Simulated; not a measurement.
SnSSe as a Janus 1T monolayer, relaxed with r2SCAN: 5 runs in a PAW code, each a calculation of independent-particle optics. In-plane lattice: a = 3.754 Å, b = 3.754 Å, γ = 120.0°; thickness between the outer nuclei 3.03 Å. Sn is surrounded by 3 S at 2.60 Å and 3 Se at 2.69 Å; S is surrounded by 3 Sn at 2.60 Å; Se is surrounded by 3 Sn at 2.69 Å. Simulation only: spin-unpolarised, and no claim that this is the phase found in nature.

```xyz
3
Lattice="3.7536 0.0000 0.0000 -1.8768 3.2507 0.0000 0.0000 0.0000 29.8765" Properties=species:S:1:pos:R:3 pbc="T T F"
Sn    0.0000    0.0000    9.0509
S     0.0000    2.1672   10.4917
Se    1.8768    1.0836    7.4573
```
Periodic in the plane only; c spans the vacuum.

On meshes this coarse, single peaks can be features of the mesh. No local fields, no excitons; the zone sum runs over the cells of the mesh, and ε∞ includes the bands left out of the spectrum. Up to four peaks are listed, those above 15 % of the tallest and inside the complete range; the four can differ from row to row. Rows marked drawn have settings drawn at random (some not listed).

| functional | k mesh | broadening (eV) | scissors (eV) | range (eV) | settings | direct gap on the mesh before scissors (eV) | ε∞ xx | ε∞ yy | ε∞ zz | complete up to (eV) | tallest peaks of mean ε₂ (eV) |
| --- | --- | --- | --- | --- | --- | --- | --- | --- | --- | --- | --- |
| PBE | 6×6×1 | 0.1 | 0.00 | 0–12 | chosen | 1.43 | 2.85 | 2.85 | 2.25 | 12.0 | 3.80 4.75 6.10 6.45 |
| r2SCAN | 6×6×1 | 0.1 | 0.00 | 0–12 | chosen | 1.74 | 2.55 | 2.55 | 2.11 | 12.0 | 4.15 5.30 6.60 7.00 |
| PBE | 6×6×1 | 0.1 | 0.75 (to HSE06) | 0–12 | chosen | 1.43 | 2.57 | 2.57 | 2.11 | 12.0 | 4.55 5.50 6.85 7.20 |
| PBEsol | 6×6×1 | 0.15 | 0.00 | 0–20 | drawn | 1.37 | 2.93 | 2.93 | 2.27 | 20.0 | 3.80 4.60 6.20 8.60 |
| PBE | 12×12×1 | 0.15 | 1.00 | 0–30 | drawn | 1.44 | 2.50 | 2.50 | 2.07 | 30.0 | 4.80 5.80 7.20 9.80 |

A sheet's ε refers to the whole height of the cell: ε − 1 falls as one over that height, zz lacks the depolarisation, and means are over the plane.

The fundamental gap is indirect (1.04 eV with PBE on 6×6×1); the table holds the direct one.

No spin-orbit coupling is included; it can move band edges with weight on the heavy atoms by tenths of an eV.

Cost: 5 timed runs behind this (inputs of 3 atoms) needed 21 s to 2.3 min of wall time each (median 40 s), on 2 threads of AMD EPYC 7R13 (Zen 3). Launch command: `dft run input.yaml --threads 2 --pin off --max-ram 20275MiB --backend cpu --events-out ev --progress --plain --runs-dir out`. The hosts were shared, and the program was a development build.
